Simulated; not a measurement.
LiH, h-MgO type at its r2SCAN geometry, run in a plane-wave code at 3 levels of theory. Note: simulated data, non-magnetic, for a generated structure that need not be the stable one.

The r2SCANh input:
```yaml
crystal:
  lattice:
    - [3.2548234129, 1.0e-10, 0.0]
    - [-1.6274117065, 2.8187597604, 0.0]
    - [0.0, 0.0, 4.0690682529]
  atoms:
    - { symbol: Li, position: [0.3333333333, 0.6666666667, 0.25] }
    - { symbol: Li, position: [0.6666666667, 0.3333333333, 0.75] }
    - { symbol: H, position: [0.6666666667, 0.3333333333, 0.25] }
    - { symbol: H, position: [0.3333333333, 0.6666666667, 0.75] }
kpoints:
  mp_grid: { grid: [6, 6, 4] }
  band_path:
    path:
      - [0.0, 0.0, 0.0]
      - [0.5, 0.0, 0.0]
      - [0.3333333333, 0.3333333333, 0.0]
      - [0.0, 0.0, 0.5]
      - [0.5, 0.0, 0.5]
      - [0.3333333333, 0.3333333333, 0.5]
    npoints: 1
hamiltonian:
  xc: r2scanh
scf:
  occupations: { method: fixed }
  n_extra_bands: 5
output:
  forces: true
  stress: true
  eigenvalues: true
```

Main results, then, where recorded, the levels near the gap in eV from the Fermi energy (columns number the bands from 0), one row a point of the path (Γ, M, K, A, L, H):
```
Crystal: 4 atoms, lattice volume = 37.332 Å³
Symmetry: 24 space group operations
Space group: P63/mmc (ITA 194)
```
```
Basis set: ecut = 500 eV, 933 PW (Γ)
Bands: 9, of which v1, the nominal top of the filled ones, is band 4 counted from 1 (3 counted from 0)
k-points: 21 of 144
hybrid outer 1: dexx = +4.229e-5 eV, tail = 2.48e-8 eV
hybrid outer 2: dexx = +1.627e-10 eV, tail = 1.81e-10 eV, Δε = 6.54e-5 eV
Free energy (F): -443.932009 eV
Fermi energy:    -0.252713 eV
--- Stress (GPa, compression-positive) ---
       -0.057702       0.000000       0.000000
        0.000000      -0.057702       0.000000
        0.000000       0.000000      -0.119325
  P = ⅓ Tr σ = -0.0782 GPa (-0.782 kbar)
```
```tsv
band_0	band_1	band_2	band_3	band_4	band_5	band_6
-47.000	-46.943	-5.576	0.000	4.255	12.349	12.349
-46.973	-46.954	-2.975	-2.073	5.572	8.183	8.713
-46.963	-46.963	-2.177	-2.177	2.910	9.790	9.790
-46.971	-46.971	-3.924	-3.924	11.042	11.042	14.538
-46.963	-46.963	-2.530	-2.530	5.439	5.439	11.011
-46.962	-46.962	-2.255	-2.255	5.266	5.266	8.358
```

With r2SCANh the valence top lies at Γ and the conduction bottom at K, 2.91 eV higher; the smallest vertical gap, at Γ, is 4.25 eV.

Task: In the first input these blocks are replaced (the band path and keys that only write files left aside):
```yaml
hamiltonian:
  xc: hse06
```
What comes out?

Result:
```
Basis set: ecut = 420 eV, 745 PW (Γ)
Bands: 9, of which v1, the nominal top of the filled ones, is band 4 counted from 1 (3 counted from 0)
k-points: 21 of 144
Exchange kernel: α = 0.2500, screened, ω = 0.2079 Å⁻¹, Wigner–Seitz truncation, v(0) = 1041.4225 eV·Å³, q-mesh 6×6×4
hybrid outer 1: dexx = +1.316e-3 eV, tail = 3.11e-6 eV
hybrid outer 2: dexx = +1.360e-8 eV, tail = 7.77e-9 eV, Δε = 1.21e-3 eV
Free energy (F): -442.974393 eV
Fermi energy:    -0.275120 eV
--- Stress (GPa, compression-positive) ---
       -0.309077       0.000000       0.000000
        0.000000      -0.309077       0.000000
        0.000000       0.000000      -0.339341
  P = ⅓ Tr σ = -0.3192 GPa (-3.192 kbar)
```
```tsv
band_0	band_1	band_2	band_3	band_4	band_5	band_6
-47.615	-47.554	-5.812	0.000	4.054	12.063	12.063
-47.585	-47.565	-3.088	-2.156	5.462	7.972	8.534
-47.574	-47.574	-2.259	-2.259	2.739	9.557	9.557
-47.584	-47.584	-4.095	-4.095	10.898	10.898	14.153
-47.574	-47.574	-2.638	-2.638	5.278	5.278	10.796
-47.573	-47.573	-2.347	-2.347	5.084	5.084	8.193
```
HSE06 gives an indirect gap of 2.74 eV, from Γ to K; the least direct gap is 4.05 eV at Γ. The mean stress, -0.3 GPa, is small, and the program warns that its thresholds are loose for a hybrid's stress.

PBE0. Against the first input these blocks differ (the band path and keys that only write files left aside):
```yaml
hamiltonian:
  xc: pbe0
```

```
Basis set: ecut = 420 eV, 745 PW (Γ)
Bands: 9, of which v1, the nominal top of the filled ones, is band 4 counted from 1 (3 counted from 0)
k-points: 21 of 144
hybrid outer 1: dexx = +2.045e-3 eV, tail = 3.59e-6 eV
hybrid outer 2: dexx = +1.312e-7 eV, tail = 2.46e-9 eV, Δε = 9.31e-4 eV
Free energy (F): -443.057048 eV
Fermi energy:    -0.647055 eV
--- Stress (GPa, compression-positive) ---
       -0.283921       0.000000       0.000000
        0.000000      -0.283921       0.000000
        0.000000       0.000000      -0.256437
  P = ⅓ Tr σ = -0.2748 GPa (-2.748 kbar)
```
```tsv
band_0	band_1	band_2	band_3	band_4	band_5	band_6
-47.671	-47.611	-5.884	0.000	4.766	12.829	12.829
-47.642	-47.622	-3.126	-2.194	6.184	8.727	9.291
-47.631	-47.631	-2.282	-2.282	3.429	10.315	10.315
-47.640	-47.640	-4.160	-4.160	11.649	11.649	14.922
-47.631	-47.631	-2.670	-2.670	5.996	5.996	11.556
-47.630	-47.630	-2.372	-2.372	5.797	5.797	8.944
```

PBE0 gives an indirect gap of 3.43 eV, from Γ to K; the least direct gap is 4.77 eV at Γ. The mean stress, -0.3 GPa, is small, and the program warns that its thresholds are loose for a hybrid's stress.

Totals of different functionals can't be compared.

The meshes of the hybrids are coarse, so their gaps aren't converged to the digits shown.

Wall time of the runs with 4 atoms in the input: PBE band structure, 8.2 s; r2SCAN relaxation, 17 s; PBE relaxation, 40 s; r2SCANh single point, 93 s; HSE06 single point, 2.1 min; PBE0 single point, 2.1 min. They ran on 2 threads (processor not recorded). Each time covers all that its run computed. The program was a development build.
